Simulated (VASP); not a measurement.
A run of VASP 6.6.1 is set up as follows.

The input POSCAR:

```
GaAs
1.0
    0.0439677779      2.9144355555      2.9144355555
    2.9144355555      0.0439677779      2.9144355555
    2.9144355555      2.9144355555      0.0439677779
Ga As
1 1
Direct
    0.0008924000      0.0008924000      0.0008924000
    0.2491080000      0.2491080000      0.2491080000
```

The input INCAR.step1:

```
ALGO     = Normal         # electronic algorithm
EDIFF    = 1E-5           # SCF threshold, eV
ENCUT    = 520            # plane-wave cutoff, eV
GGA      = PE             # functional
GGA_COMPAT= False        
ISIF     = 2              # what is computed and relaxed
ISMEAR   = 0              # smearing method
LASPH    = True           # aspherical terms in the spheres
LCHARG   = False          # write CHGCAR
LNONCOLLINEAR= True           # non-collinear magnetism
LORBIT   = 11             # projections on sites
LREAL    = False          # projectors in reciprocal space
LSORBIT  = True           # spin-orbit coupling
LWAVE    = True           # write WAVECAR
MAGMOM   = 0 0 0 0 0 0    # initial moments
NELM     = 60             # most SCF steps
PREC     = Accurate       # precision mode
SIGMA    = 0.02           # smearing width, eV
```

File INCAR.step2:

```
ALGO     = Normal         # electronic algorithm
EDIFF    = 1E-6           # SCF threshold, eV
ENCUT    = 520            # plane-wave cutoff, eV
GGA_COMPAT= False        
ISIF     = 2              # what is computed and relaxed
ISMEAR   = 0              # smearing method
ISTART   = 1            
LASPH    = True           # aspherical terms in the spheres
LCHARG   = False          # write CHGCAR
LNONCOLLINEAR= True           # non-collinear magnetism
LORBIT   = 11             # projections on sites
LREAL    = False          # projectors in reciprocal space
LSORBIT  = True           # spin-orbit coupling
LWAVE    = False          # write WAVECAR
MAGMOM   = 0 0 0 0 0 0    # initial moments
METAGGA  = MBJ            # meta-GGA
NELM     = 60             # most SCF steps
PREC     = Accurate       # precision mode
SIGMA    = 0.02           # smearing width, eV
```

KPOINTS

```
k-points
0
Gamma
  8 8 8
```

Potentials or basis: VASP PAW PBE potentials, release 64 (Ga_d, As).

Run with:

```sh
$ cat potpaw_PBE.64/Ga_d/POTCAR potpaw_PBE.64/As/POTCAR > POTCAR
$ cp INCAR.step1 INCAR
$ mpirun -np 1 vasp_ncl > vasp.out
$ cp INCAR.step2 INCAR
$ mpirun -np 1 vasp_ncl > vasp.out
```

(1) Predict the net moment.

## Answers

(1) 0.00 μB per cell.

The TB-mBJ single point with spin-orbit coupling behind this (2 atoms in its input) took 18 min (wall time) on one MPI rank of Intel Xeon Platinum 8259CL (Skylake/Cascade Lake). The host was shared with other jobs.
